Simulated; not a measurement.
These are results of DFT PBE, scalar-relativistic, plane waves, PAW, and for the lanthanide a 4f-in-core norm-conserving potential, in the program, not measurements. Settings: cutoff 690 eV, Γ-centred meshes spaced at most about 0.3 Å⁻¹, and about 0.25 Å⁻¹ or finer for metals (2π included), Gaussian smearing. No spin polarisation.

Temperature and zero-point effects are left out.

Two relaxed structures of HoAuCl4:

A.

Space group F-43m (No. 216). a = 8.105 Å, b = 8.105 Å, c = 8.105 Å, α = 90.00°, β = 90.00°, γ = 90.00°
```
atom  site  symmetry       x       y       z
  Ho    4c      -43m  0.2500  0.2500  0.2500
  Au    4a      -43m  0.0000  0.0000  0.0000
  Cl   16e       .3m  0.3749  0.1251  0.8749
```

B.

Space group P6/mmm (No. 191). a = 4.841 Å, b = 4.841 Å, c = 6.496 Å, α = 90.00°, β = 90.00°, γ = 120.00°
| atom | site | symmetry | x | y | z |
| --- | --- | --- | --- | --- | --- |
| Ho | 1b | 6/mmm | 0.0000 | 0.0000 | 0.5000 |
| Au | 1a | 6/mmm | 0.0000 | 0.0000 | 0.0000 |
| Cl | 4h | 3m. | 0.3333 | 0.6667 | 0.7326 |

Question: Which form is favoured at zero pressure, and by what margin per atom?

Answer: B is lower, by 0.44 eV/atom. A has space group F-43m (No. 216), 22.2 Å³/atom and no gap on its mesh; B has space group P6/mmm (No. 191), 22.0 Å³/atom and no gap. Counting Cl atoms around Au and Ho (those within 1.25 times the shortest such distance or 1.15 times the sum of covalent radii, 1.27 where that leaves under three; the shortest distance is added where it exceeds 1.18 times the sum of covalent radii), A has Ho 12, Au 12 from 3.4 Å and B has Ho 12, Au 12 from 3.3 Å. In A, Ho has 12 Cl at 3.36 Å and 4 Au at 3.51 Å; Au is surrounded by 12 Cl at 3.36 Å and 4 Ho at 3.51 Å; Cl has 6 Cl at 2.86–2.87 Å, 3 Au at 3.36 Å and 3 Ho at 3.36 Å. In B, Ho has 12 Cl at 3.18 Å and 2 Au at 3.25 Å; Au has 2 Ho at 3.25 Å and 12 Cl at 3.29 Å; around Cl lie 3 Cl at 2.80 Å, 1 Cl at 3.02 Å, 3 Ho at 3.18 Å, 3 Au at 3.29 Å and 1 Cl at 3.47 Å. Both come from invented guesses. The lowest form computed isn't among them: it has space group P4/mmm (No. 123), 37.7 Å³/atom and lies 0.48 eV/atom below the best shown.

Spin–orbit coupling, which can matter for Au, is left out. Cells relaxed within their symmetry can be saddle points. Some types were kept out of the candidates beforehand, so the set may lack a known form.

The lanthanide is trivalent by construction, without f bands, f moments or other valences.
